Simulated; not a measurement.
## Two states of CrHgF$_{6}$

```xyz
8
Lattice="5.1163 0.0624 -0.0257 -2.5041 4.5572 0.0839 -0.0599 -2.9828 4.8610" Properties=species:S:1:pos:R:3 pbc="T T T"
F    -0.8595    1.5537    4.0174
F     4.1924   -1.3889    3.8081
F     1.7123    0.1488    4.0289
F     3.5794   -0.0023    0.9669
F    -1.6889    3.1435    0.9924
F     0.8578    1.5289    1.0916
Cr    0.1023    0.1198    0.0491
Hg    0.0811    2.9254    2.3972
```

Method: r2SCAN, with U_eff = 1.94 eV on Cr d (all-electron-ortho-atomic projectors); PAW, plane waves to 500 eV, 4×5×4 (shifted by 0.5, 0, 0 steps) mesh, fermi-dirac occupations (width 0.1 eV), atoms fixed.

State A: no moments (no spin polarisation). State B: Cr7 up (collinear spin).

Q: Compare the two self-consistent states.

A: State B is lower by 251.0 meV an atom at zero smearing.

```csv
state,free energy (meV/atom),largest moment in a small sphere (μB),net moment (μB/cell),gap on mesh (eV),pressure (GPa),largest force (eV/Å)
A,250.5,0.00,0.00,0.55,-7.9,2.85
B,0.0,1.93,2.02,0.42,-6.8,3.05
```

Origin: a strained cell with displaced atoms, so it need not be a known compound. Caveats: an odd or shifted mesh can miss the band edges, so this level's true gap may be smaller; no spin-orbit coupling, which can shift this gap by tenths of an eV; atoms or cell far from equilibrium.

Run times: of two timed runs behind this (inputs of 8 atoms), the shorter needed 84 s of wall time and the longer 2.7 min, on one thread (processor not recorded). The program was a development build.
